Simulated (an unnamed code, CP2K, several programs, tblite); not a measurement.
Energy against volume for an ordered 8-atom cell of GaBSb2 on the zincblende lattice (I-42d), at fixed shape and fractional coordinates, computed by several methods (PBE and r2SCAN, where shown, with plane waves in the unnamed code); the cell shown is that of r2SCAN. With free coordinates or axes held, a curve is too stiff, and on another method's shape its minimum isn't the method's own volume. Space group I-42d (No. 122), tetragonal; conventional cell a = 5.728 Å, c = 11.163 Å, 22.89 Å³ an atom. B has 4 Sb at 2.31 Å; Sb has 2 B at 2.31 Å and 2 Ga at 2.63 Å; Ga has 4 Sb at 2.63 Å. The cell comes from a prototype generator: it can be a known phase or a hypothetical one. Spin polarisation is off. Energies count from each curve's lowest point; fits are third-order Birch-Murnaghan.

```cif
data_structure
_symmetry_space_group_name_H-M 'I-42d'
_symmetry_Int_Tables_number 122
_cell_length_a 5.7282
_cell_length_b 5.7282
_cell_length_c 11.1629
_cell_angle_alpha 90.000
_cell_angle_beta 90.000
_cell_angle_gamma 90.000
_cell_volume 366.29
loop_
_atom_site_label
_atom_site_type_symbol
_atom_site_symmetry_multiplicity
_atom_site_Wyckoff_symbol
_atom_site_fract_x
_atom_site_fract_y
_atom_site_fract_z
_atom_site_occupancy
B1 B 4 a 0.00000 0.00000 0.00000 1
Sb1 Sb 8 d 0.20241 0.25000 0.12500 1
Ga1 Ga 4 b 0.50000 0.50000 0.00000 1
```

Question: r2SCAN, on the shape of its own relaxed cell, gives
```csv
V (Å³/atom),E (meV/atom)
21.519,21.28
22.206,5.01
22.893,0.00
23.580,4.53
24.266,17.13
```
What equilibrium volume and bulk modulus follow?

Answer: V₀ = 22.89 Å³ an atom and B₀ = 74 GPa.

PBE/DZVP (CP2K), on the shape of the cell shown:
```
V (Å³/atom)  E (meV/atom)
     20.146        149.82
     21.519         50.65
     22.893          5.40
     24.266          0.00
     25.640         25.27
```
V₀ = 23.77 Å³ an atom and B₀ = 67 GPa.

PBE, on the shape of its own relaxed cell:
```csv
V (Å³/atom),E (meV/atom)
22.032,19.61
22.735,4.65
23.438,0.00
24.141,4.06
24.844,15.46
```
V₀ = 23.44 Å³ an atom and B₀ = 66 GPa.

Question: PBE/SZV (CP2K), on the shape of the cell shown, gives
```tsv
V (Å³/atom)	E (meV/atom)
20.146	176.53
21.519	62.83
22.893	9.09
24.266	0.00
25.640	25.23
```
What equilibrium volume and bulk modulus follow?

Answer: V₀ = 23.89 Å³ an atom and B₀ = 74 GPa.

Question: GFN1-xTB (tblite), on the shape of the cell shown, as a cluster of 64 atoms at the zone centre, gives

| V (Å³/atom) | E (meV/atom) |
| --- | --- |
| 20.146 | 85.27 |
| 21.519 | 12.75 |
| 22.893 | 0.00 |
| 24.266 | 28.26 |
| 25.640 | 85.70 |

This method gives a far smaller gap than DFT in a full basis, or none.
What equilibrium volume and bulk modulus follow?

Answer: V₀ = 22.56 Å³ an atom and B₀ = 86 GPa.

Spin-orbit coupling is left out, which matters wherever the heavy atoms make up the band edges.

Wall-clock times, where recorded: PBE single point in the unnamed code (5 runs, 8 atoms), 15 to 16 s each on 2 threads; r2SCAN single point in the unnamed code (5 runs, 8 atoms), 28 to 31 s each on 2 threads. They ran on Arm Neoverse V2. Each time covers all that its run computed. The hosts were shared, so the times are rough. The unnamed code was a development build.
